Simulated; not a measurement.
input.yaml

```yaml
crystal:
  lattice:
    - [0.0, 2.8435931986, 2.8435931986]
    - [2.8435931986, 0.0, 2.8435931986]
    - [2.8435931986, 2.8435931986, 0.0]
  atoms:
    - { symbol: Pd, position: [0.125, 0.125, 0.125], spin: -0.459 }
    - { symbol: Pd, position: [0.875, 0.875, 0.875], spin: -0.459 }
hamiltonian:
  xc: pbesol
  pseudopotentials:
    kind: paw
    paw:
      Pd: "pseudopotentials/Pd.paw"
basis:
  ecutwfc: 420
  fft_grid_basis: typed
kpoints:
  mp_grid: { grid: [16, 16, 16], shift: [0, 0, 0] }
magnetization:
  spin_polarized: true
scf:
  occupations: { method: fermi_dirac, width: 0.05 }
```

Terminal output

```
Warning: the record states the generating functional pbe (its physics header spells it `PBE`), which answers neither for hamiltonian.xc's functional nor for the pbesol family's — results may be inconsistent (PPs are generated against a specific XC)
Engine: dft, aarch64-unknown-linux-gnu
Pseudopotentials: kind: paw
Pseudopotential: Pd, paw, valence charge 18, recommended cutoff 420 eV (normal) 
Functional definition: PBEsol
  exchange = pbesol_x
  correlation = pbesol_c
Crystal: 2 atoms, lattice volume = 45.987 Å³
Basis set: ecut = 420 eV, 893 PW (Γ)
Bands: 23, of which v1, the nominal top of the filled ones, is band 18 counted from 1 (17 counted from 0)
Symmetry: 48 space group operations
Space group: Fd-3m (ITA 227), of the structure as read, at distance tolerance 3.6e-5 Å
Magnetic group: BNS 227.128 (UNI 1630), of the structure as read, at distance tolerance 3.6e-5 Å
k-points: 145 of 4096
Non-local potential: Pd, projectors of the file, l = 0: 2, l = 1: 2, l = 2: 2, l = 3: 1
PAW form: soft (Blöchl's): semilocal exchange-correlation on the pseudo side does not see the compensation charge
PAW frozen core: Pd, regenerated for the run's functional, and the local potential with it (the file was generated under x = pbe(κ = 0.804, μ = 0.2195149727645171), c = pbe(β = 0.06672455060314922))
PAW one-centre angular grid: Pd, 590 points (default); XC on 64 Gauss nodes
Initial density: superposition of atomic densities (chi_scale 0.1, normalization cell)
Starting moments: Σ|m| = 0.918 μB on 2 of 2 sites
Initial wavefunctions: pseudopotential atomic-orbital guess
Functional: x = pbesol(κ = 0.804, μ = 0.12345679012345678), c = pbesol(β = 0.046)
SCF iter   1: F=—  HF=-13813.154780 eV  |F-HF|=—  |Δ(HF+E_count)|=         —  Δρ=7.45e-2 (↑6.92e-2 ↓7.45e-2)  dr2=1.15e1  dr2_m=9.93e-3  M=-0.815 μB ∫|m|=0.819 μB  β_m=0.30  ethr=3.10e-3  ⟨swp⟩=5.8  Hψ=27747  notcnv=0
SCF iter   2: F=—  HF=-13811.240102 eV  |F-HF|=—  |Δ(HF+E_count)|=    1.91e0  Δρ=3.63e-2 (↑3.63e-2 ↓3.28e-2)  dr2=2.82e0  dr2_m=2.73e-3  M=-0.922 μB ∫|m|=0.928 μB  β_m=1.00  ethr=3.10e-3  ⟨swp⟩=2.2  Hψ=13364  notcnv=0
spin-set hold released at iteration 2 (site moments show no strong build): the magnetisation degrees of freedom join the quasi-Newton model from the next iteration; the mixer history was kept
SCF iter   3: F=—  HF=-13810.642603 eV  |F-HF|=—  |Δ(HF+E_count)|=   5.97e-1  Δρ=1.18e-2 (↑1.14e-2 ↓1.18e-2)  dr2=1.30e-1  dr2_m=9.10e-4  M=-0.946 μB ∫|m|=0.964 μB  β_m=0.30  ethr=3.10e-3  ⟨swp⟩=2.3  Hψ=11806  notcnv=0
SCF iter   4: F=—  HF=-13810.625945 eV  |F-HF|=—  |Δ(HF+E_count)|=   1.67e-2  Δρ=2.43e-3 (↑2.43e-3 ↓1.64e-3)  dr2=1.24e-3  dr2_m=1.11e-3  M=-0.976 μB ∫|m|=1.007 μB  β_m=0.33  ethr=3.61e-4  ⟨swp⟩=2.0  Hψ=14553  notcnv=0  defer=20
SCF iter   5: F=—  HF=-13810.627179 eV  |F-HF|=—  |Δ(HF+E_count)|=   1.23e-3  Δρ=1.36e-3 (↑1.30e-3 ↓1.36e-3)  dr2=4.43e-4  dr2_m=5.02e-4  M=-0.973 μB ∫|m|=1.003 μB  β_m=0.64  ethr=3.44e-6  ⟨swp⟩=2.4  Hψ=10936  notcnv=0  defer=20
SCF iter   6: F=—  HF=-13810.628720 eV  |F-HF|=—  |Δ(HF+E_count)|=   1.54e-3  Δρ=3.72e-4 (↑3.15e-4 ↓3.72e-4)  dr2=2.37e-5  dr2_m=3.77e-5  M=-0.971 μB ∫|m|=1.000 μB  β_m=0.71  ethr=1.23e-6  ⟨swp⟩=2.1  Hψ=10729  notcnv=0  defer=20
SCF iter   7: F=—  HF=-13810.628822 eV  |F-HF|=—  |Δ(HF+E_count)|=   1.02e-4  Δρ=5.64e-5 (↑4.56e-5 ↓5.64e-5)  dr2=2.36e-7  dr2_m=9.60e-7  M=-0.971 μB ∫|m|=0.999 μB  β_m=0.86  ethr=6.58e-8  ⟨swp⟩=2.2  Hψ=11736  notcnv=0  defer=20
SCF iter   8: F=—  HF=-13810.628824 eV  |F-HF|=—  |Δ(HF+E_count)|=   1.79e-6  Δρ=4.52e-6 (↑4.02e-6 ↓4.52e-6)  dr2=1.80e-9  dr2_m=6.75e-9  M=-0.971 μB ∫|m|=0.998 μB  β_m=0.91  ethr=2.78e-10  ⟨swp⟩=3.0  Hψ=16114  notcnv=0
SCF iter   9: F=—  HF=-13810.628824 eV  |F-HF|=—  |Δ(HF+E_count)|=   1.28e-8  Δρ=2.61e-6 (↑2.61e-6 ↓2.13e-6)  dr2=1.34e-10  dr2_m=2.32e-9  M=-0.971 μB ∫|m|=0.998 μB  β_m=0.96  ethr=5.01e-12  ⟨swp⟩=3.0  Hψ=15840  notcnv=0
SCF iter  10: F=-13810.628824 eV  HF=-13810.628824 eV  |F-HF|=3.64e-12  |Δ(HF+E_count)|=   1.33e-9  Δρ=6.53e-7 (↑4.69e-7 ↓6.53e-7)  dr2=3.84e-11  dr2_m=1.15e-10  M=-0.971 μB ∫|m|=0.998 μB  ethr=1.00e-12  ⟨swp⟩=2.8  Hψ=14850  notcnv=0
SCF 1 converged in 10 iterations: F = -13810.628824 eV  dr2 = 3.84e-11
SCF converged after 10 iterations
Magnetization: -0.9711 μB (17.5144 up, 18.4856 down)
Absolute magnetization: 0.9982 μB (∫|ρ↑−ρ↓|, with the PAW one-centre terms)
Spin contamination: 0.0048 ħ² per cell (⟨S²⟩ above its minimum at these occupations)
Per-site moments (μB) at R_I (Å): [(-0.4674509190906586, 1.0158323785567023), (-0.4674509190906586, 1.0158323785567023)]
Free energy (F): -13810.628824 eV
Harris-Foulkes:  -13810.628824 eV  (|F-HF|=3.64e-12)
Internal energy: -13810.594029 eV  (E = F + TS)
E sigma→0 (E₀):  -13810.611426 eV
Entropy (-TS):   -0.034795 eV (-17.398 meV/atom)
Fermi energy:    10.852777 eV
--- Per-component energies (eV) ---
  E_band       = -592.377992
  E_kinetic    = 1027.191072
  E_local      = -5332.531548  (includes V_loc(G=0)·N_el)
  E_nonlocal   = 440.322554
  E_hartree    = 2176.382720
  E_xc         = -332.185457
  E_vxc        = -418.041650  (∫ρ·V_xc dr)
  E_paw        = -7371.317347  (= ΣΔE_a)
  E_vpaw       = -662.084599  (= ΣTr[D̂ρ^β])
  E_aug_tail   = 0.000385  (compensation charges beyond the density's cutoff)
  E_ewald      = -4419.061456
  E_core_change = 0.605048  (= ΣΔE_core)
  E_smearing   = -0.034795  (= −TS)
  E_closure    = -0.000000  (closes the sum)
  Σ components = -13810.628824   (vs F -13810.628824, Δ=0.00e0)
```

Time and hardware: the run behind this (2 atoms in its input) needed 7.9 s on 2 threads (processor not recorded). The program was a development build.
